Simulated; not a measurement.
Tubes are rolled from the relaxed InP monolayer (P3m1, bond 2.46 Å, gap on the mesh 1.16 eV), with In inside where it is buckled; atoms and period are relaxed, and energies count from the flat sheet.

The calculation used an electronic-structure code, DFT PBEsol, scalar-relativistic, plane waves, PAW.

Settings: cutoff 420 eV, Γ-centred mesh 1×1×7 on the computed 16-atom cell, Gaussian smearing of 0.05 eV; no spin polarisation.

Start ((4,0)):

```yaml
crystal:
  lattice:
    - [14.30000, 0.00000, 0.00000]
    - [0.00000, 14.60000, 0.00000]
    - [0.00000, 0.00000, 7.22640]
  atoms:
    - { symbol: In, position: [0.66912, 0.50000, 0.66667] }
    - { symbol: In, position: [0.50000, 0.66565, 0.66667] }
    - { symbol: In, position: [0.61959, 0.61713, 0.16667] }
    - { symbol: In, position: [0.33088, 0.50000, 0.66667] }
    - { symbol: In, position: [0.38041, 0.61713, 0.16667] }
    - { symbol: In, position: [0.50000, 0.33435, 0.66667] }
    - { symbol: In, position: [0.38041, 0.38287, 0.16667] }
    - { symbol: In, position: [0.61959, 0.38287, 0.16667] }
    - { symbol: P, position: [0.64309, 0.64015, 0.83333] }
    - { symbol: P, position: [0.70236, 0.50000, 0.33333] }
    - { symbol: P, position: [0.35691, 0.64015, 0.83333] }
    - { symbol: P, position: [0.50000, 0.69820, 0.33333] }
    - { symbol: P, position: [0.35691, 0.35985, 0.83333] }
    - { symbol: P, position: [0.29764, 0.50000, 0.33333] }
    - { symbol: P, position: [0.64309, 0.35985, 0.83333] }
    - { symbol: P, position: [0.50000, 0.30180, 0.33333] }
```

Question: Give the relaxed structure and its energy.

Answer: The free energy falls by 116 meV/atom.

| Item | Value |
| --- | --- |
| excess energy (meV/atom) | -61.8 |
| period (Å) | 6.754 |
| mean diameter (Å) | 5.76 |
| gap on the mesh (eV) | 0.95 |
| highest filled level or Fermi level under vacuum (eV) | 5.42 |

Relaxed structure:
```yaml
crystal:
  lattice:
    - [14.30000, 0.00000, 0.00000]
    - [0.00000, 14.60000, 0.00000]
    - [0.00000, 0.00000, 6.75355]
  atoms:
    - { symbol: In, position: [0.67659, 0.50000, 0.67703] }
    - { symbol: In, position: [0.50000, 0.67294, 0.67706] }
    - { symbol: In, position: [0.62488, 0.62229, 0.17705] }
    - { symbol: In, position: [0.32341, 0.50000, 0.67703] }
    - { symbol: In, position: [0.37512, 0.62229, 0.17705] }
    - { symbol: In, position: [0.50000, 0.32706, 0.67706] }
    - { symbol: In, position: [0.37512, 0.37771, 0.17705] }
    - { symbol: In, position: [0.62488, 0.37771, 0.17705] }
    - { symbol: P, position: [0.66018, 0.65688, 0.82295] }
    - { symbol: P, position: [0.72655, 0.50000, 0.32295] }
    - { symbol: P, position: [0.33982, 0.65688, 0.82295] }
    - { symbol: P, position: [0.50000, 0.72185, 0.32295] }
    - { symbol: P, position: [0.33982, 0.34312, 0.82295] }
    - { symbol: P, position: [0.27345, 0.50000, 0.32295] }
    - { symbol: P, position: [0.66018, 0.34312, 0.82295] }
    - { symbol: P, position: [0.50000, 0.27815, 0.32295] }
```

The gap is read on a mesh, which can miss the band edges, so it can be too wide.

The run took 93 s on 4 threads of Intel(R) Xeon(R) Platinum 8488C (Sapphire Rapids), with other jobs on the host, peak memory 2.6 GiB.